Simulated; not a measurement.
Input and output of a field-response calculation (clamped ions) on Ba3MgF8 on the sites of the fluorite structure (relaxed group Cmmm) (r2SCAN). Cell and atoms come from a relaxation with r2SCAN.

```yaml
crystal:
  lattice:
    - [4.0448402371, -5.8966301269, 0.0]
    - [4.0448402371, 5.8966301269, 0.0]
    - [0.0, 0.0, 4.3520780009]
  atoms:
    - { symbol: Mg, position: [0.0, 0.0, 0.0] }
    - { symbol: F, position: [0.3812919975, 0.6187080025, 0.5] }
    - { symbol: F, position: [0.1107833005, 0.8892166995, 0.5] }
    - { symbol: Ba, position: [0.5, 0.0, 0.5] }
    - { symbol: F, position: [0.9060447802, 0.6788505667, 0.0] }
    - { symbol: F, position: [0.6788505667, 0.9060447802, 0.0] }
    - { symbol: Ba, position: [0.0, 0.5, 0.5] }
    - { symbol: F, position: [0.3211494333, 0.0939552198, 0.0] }
    - { symbol: F, position: [0.0939552198, 0.3211494333, 0.0] }
    - { symbol: Ba, position: [0.5, 0.5, 0.0] }
    - { symbol: F, position: [0.8892166995, 0.1107833005, 0.5] }
    - { symbol: F, position: [0.6187080025, 0.3812919975, 0.5] }
kpoints:
  mp_grid: { grid: [4, 4, 6] }
hamiltonian:
  xc: r2scan
scf:
  occupations: { method: fixed }
dielectric: {}
```

The output follows, shortened, with numbered blanks.
```
Functional definition: r2SCAN
Crystal: 12 atoms, lattice volume = 207.602 Å³
[1]
[2]
Symmetry: 8 space group operations
k-points: 52 of 96 (irreducible under 1 space group operation, time reversal used)
SCF 1 converged in 11 iterations: F = -26321.813084 eV  dr2 = 1.10e-11
SCF converged after 11 iterations
Free energy (F): -26321.813084 eV
Fermi energy:    3.890736 eV
--- Dielectric response (ions clamped): 3 representative field directions + reference, on 52 of 96 k-points ---
  ε∞ (high-frequency dielectric tensor):
[3]
  Born effective charges Z* (e; rows j = field, columns β = displacement):
    site 0:
[4]
    site 1:
[5]
    site 2:
[6]
    site 3:
[7]
    site 4:
[8]
    site 5:
[9]
    site 6:
[10]
    site 7:
[11]
    site 8:
[12]
    site 9:
[13]
    site 10:
[14]
    site 11:
[15]
```

**Question.** What stood in the gaps? They hold ε∞ (with the ionic part, where printed), the Born charges, cutoff and plane waves at Γ, the band count.

**Answer.**
```
[1]
Basis set: ecut = 500 eV, 5273 PW (Γ)
[2]
Bands: 60, of which v1, the nominal top of the filled ones, is band 48 counted from 1 (47 counted from 0)
[3]
        2.295718     0.000000     0.000000
        0.000000     2.270563     0.000000
        0.000000     0.000000     2.252898
[4]
         2.30332    0.00000    0.00000
         0.00000    2.32377    0.00000
         0.00000    0.00000    2.15633
[5]
        -1.30417    0.00000    0.00000
         0.00000   -1.32691    0.00000
         0.00000    0.00000   -1.35897
[6]
        -1.41653    0.00000    0.00000
         0.00000   -1.27953    0.00000
         0.00000    0.00000   -1.04975
[7]
         2.72104   -0.08648    0.00000
        -0.06798    2.63867    0.00000
         0.00000    0.00000    2.36199
[8]
        -1.22159    0.01198    0.00000
         0.02751   -1.20711    0.00000
         0.00000    0.00000   -1.22257
[9]
        -1.22159   -0.01198    0.00000
        -0.02751   -1.20711    0.00000
         0.00000    0.00000   -1.22257
[10]
         2.72104    0.08648    0.00000
         0.06798    2.63867    0.00000
         0.00000    0.00000    2.36199
[11]
        -1.22159   -0.01198    0.00000
        -0.02751   -1.20711    0.00000
         0.00000    0.00000   -1.22257
[12]
        -1.22159    0.01198    0.00000
         0.02751   -1.20711    0.00000
         0.00000    0.00000   -1.22257
[13]
         2.58236    0.00000    0.00000
         0.00000    2.44023    0.00000
         0.00000    0.00000    2.82743
[14]
        -1.41653    0.00000    0.00000
         0.00000   -1.27953    0.00000
         0.00000    0.00000   -1.04975
[15]
        -1.30417    0.00000    0.00000
         0.00000   -1.32691    0.00000
         0.00000    0.00000   -1.35897
```

The electronic dielectric tensor ε∞ is 2.30, 2.27 and 2.25 along x, y and z. Born charges, averaged over directions: Mg +2.26, F -1.33 to -1.22, Ba +2.57 to +2.62 e. The program notes that the ground state's band table doesn't vouch for all the bands that the response reads.

Wall time 71 s on 1 × NVIDIA H100 80GB HBM3 with 2 threads of AMD EPYC 7R13 Processor (Zen 3) (shared host), load about 2.1 per core; peak host memory 4.3 GiB.

Note: simulated data, non-magnetic, for a generated structure that need not be the stable one.

Spin-orbit coupling is left out.
